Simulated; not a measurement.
Method: DFT PBE, scalar-relativistic, plane waves, PAW. Settings: cutoff 420 eV, Γ-centred meshes spaced at most about 0.3 Å⁻¹, and about 0.25 Å⁻¹ or finer for metals (2π included), Gaussian smearing. No spin polarisation in the final relaxations.

Temperature and zero-point effects are left out.

Two relaxed structures of GaP:

A.

```xyz
2
Lattice="3.4567 0.0000 0.0000 0.0000 3.4567 0.0000 0.0000 0.0000 2.8026" Properties=species:S:1:pos:R:3 pbc="T T T"
Ga    0.0000    0.0000    0.0000
P     1.7283    1.7283    1.4013
```

B.

```xyz
4
Lattice="3.6186 0.0000 0.0000 -1.8093 3.1338 0.0000 0.0000 0.0000 6.1203" Properties=species:S:1:pos:R:3 pbc="T T T"
Ga    0.0000    0.0000    0.0000
Ga    0.0000    0.0000    3.0601
P     0.0000    2.0892    1.5301
P     1.8093    1.0446    4.5902
```

Question: Which is lower in energy, and by how much?

Answer: B is lower, by 284 meV/atom. A has the tetragonally distorted caesium chloride type, space group P4/mmm (No. 123), 16.7 Å³/atom and no gap on its mesh; B has the nickel arsenide type, space group P6_3/mmc (No. 194), 17.4 Å³/atom and no gap. Counting P atoms around Ga (those within 1.25 times the shortest such distance or 1.15 times the sum of covalent radii; the shortest distance is added where it is long for a bond), A has Ga 8 from 2.8 Å and B has Ga 6. The lower one is the more open, so pressure narrows the difference. Both come from invented guesses. The part of the Crystallography Open Database at hand lists GaP in space group No. 216, which no cell shown has.

Cells relaxed within their symmetry can be saddle points.

Timing: of two of the runs behind this (PBE cell relaxation; inputs of 2 to 4 atoms), the shorter took 57 s of wall time and the longer 3.9 min, on one thread of Arm Neoverse V1. Launch command: `dft run input.yaml --threads 1 --pin off --max-ram 2048MiB --backend cpu --events-out ev --progress --plain --runs-dir out`. The hosts were shared with other jobs. The program was a development build.
